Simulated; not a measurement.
Method: DFT PBE, scalar-relativistic, plane waves, PAW. All cells share a 420 eV cutoff and Γ-centred k meshes spaced at most about 0.3 Å⁻¹ (about 0.25 or finer for metals, 2π included). No spin polarisation.

These are static total energies at zero pressure.

Two forms of ZnCd₃SO were relaxed alike.

A.

```yaml
crystal:
  lattice:
    - [6.08448, 0.00000, 0.00000]
    - [0.00000, 6.08448, 0.00000]
    - [0.00000, 0.00000, 4.21885]
  atoms:
    - { symbol: Zn, position: [0.50000, 0.50000, 0.00000] }
    - { symbol: Cd, position: [0.50000, 0.00000, 0.00000] }
    - { symbol: Cd, position: [0.00000, 0.50000, 0.00000] }
    - { symbol: Cd, position: [0.00000, 0.00000, 0.00000] }
    - { symbol: S, position: [0.50000, 0.50000, 0.50000] }
    - { symbol: O, position: [0.00000, 0.00000, 0.50000] }
```

B.

```yaml
crystal:
  lattice:
    - [5.09932, 0.00000, 0.00000]
    - [-2.54966, 4.41614, 0.00000]
    - [0.00000, 0.00000, 8.93355]
  atoms:
    - { symbol: Zn, position: [0.00000, 0.00000, 0.85528] }
    - { symbol: Cd, position: [0.00000, 0.00000, 0.15079] }
    - { symbol: Cd, position: [0.33333, 0.66667, 0.19466] }
    - { symbol: Cd, position: [0.66667, 0.33333, 0.19466] }
    - { symbol: S, position: [0.00000, 0.00000, 0.59628] }
    - { symbol: O, position: [0.00000, 0.00000, 0.41776] }
```

Question: Which would you expect to be lower, and how large is the difference?

Answer: A is lower, by 183 meV/atom. A has space group P4/mmm (No. 123), 26.0 Å³/atom and no gap on its mesh; B has space group P6mm (No. 183), 33.5 Å³/atom and no gap. Counting O or S atoms around Cd and Zn (for each partner element, those within 1.25 times its shortest distance or 1.15 times the sum of covalent radii, where it is the nearest in units of that sum or under 1.3; the shortest distance is added where it exceeds 1.18 times the sum of covalent radii; a slash parts the counts of unlike sites), A has Zn 2, Cd 2/4 from 3.7 Å and B has Zn 1, Cd 1/3 from 3.6 Å. The denser one is the lower, and pressure would at first widen the difference. Even the lower one lies +0.05 eV/atom against the reference forms of the elements (uncorrected), a margin that errors in the energy of the gaseous reference can exceed. Both come from invented guesses.

Cells relaxed within their symmetry can be saddle points.
